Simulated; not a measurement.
Elements on the sites of an ideal zinc blende lattice, at a guessed lattice constant:

```
B Al P Tl
1.0
     2.60039    2.60039    5.20077
    -2.60039   -2.60039    5.20077
     7.80116   -5.20077    2.60039
B Al P Tl
4 1 10 5
Direct
  0.30000 0.50000 0.40000
  0.70000 0.50000 0.60000
  0.50000 0.50000 0.00000
  0.90000 0.50000 0.20000
  0.10000 0.50000 0.80000
  0.57500 0.87500 0.60000
  0.47500 0.37500 0.80000
  0.97500 0.87500 0.80000
  0.37500 0.87500 0.00000
  0.77500 0.87500 0.20000
  0.67500 0.37500 0.40000
  0.17500 0.87500 0.40000
  0.07500 0.37500 0.60000
  0.87500 0.37500 0.00000
  0.27500 0.37500 0.20000
  0.20000 0.00000 0.60000
  0.60000 0.00000 0.80000
  0.00000 0.00000 0.00000
  0.40000 0.00000 0.20000
  0.80000 0.00000 0.40000
```

Cell and atoms were relaxed without symmetry on coarser meshes and computed once more. The calculation used DFT r2SCAN, scalar-relativistic, plane waves, PAW.

Plane waves to 500 eV, a k mesh through Γ of 5×6×4 on the computed 20-atom cell and Gaussian smearing (0.10 eV); no spin polarisation.

The relaxation ran on 2×2×2 (shifted) and then 3×4×2 k points with a smearing of 0.1 eV, from sites shaken by 0.02 Å.

Q: What does the relaxation give?

A: A volume of 21.79 Å³/atom and a gap on the mesh of 0.11 eV. It lies 0.19 eV/atom above the elements' standard states (static lattices, no corrections for gases). The atoms leave their sites by 0.53 Å (root mean square) and 1.06 Å at most, and the cell stretches by up to 10.6 % at fixed volume, so the lattice hasn't survived.

```xyz
20
Lattice="2.7660 3.1395 6.1926 -2.5017 -2.4085 5.6920 8.0255 -5.4241 2.8045" Properties=species:S:1:pos:R:3 pbc="T T T"
B     2.3843   -2.7372    5.2298
B     5.1819   -1.5348    9.5722
B    -0.0223   -0.2847    5.1943
B     2.9073    0.6115    9.1907
Al    5.5946   -5.4187    5.8051
P     4.4088   -3.1727   10.1384
P     6.9903   -4.2322    7.3417
P     6.8290   -3.4298   13.2906
P    -0.9348   -0.7469    6.7835
P     1.7056   -0.5919   10.2329
P     3.9997   -0.8014    8.2418
P     1.7317   -3.3372    6.8499
P     3.8306   -3.8120    4.4137
P     1.5581    1.4617    7.9902
P     1.2927   -1.4059    4.2582
Tl    2.9893   -4.7598    8.5574
Tl    5.7001   -4.9514   11.4869
Tl    2.7087    2.9593    6.3413
Tl    0.3083   -2.0556    8.6055
Tl    5.3682    0.3258    6.3444
```

Spin-orbit coupling is left out, which matters for the bands of heavy elements. An odd mesh misses points on the zone edge, so a gap read on it can be too wide.

Cost: 2 runs of about 18 core-minutes in all (earlier runs that led there not counted), on Intel Xeon 6975P-C (Granite Rapids) (shared hosts).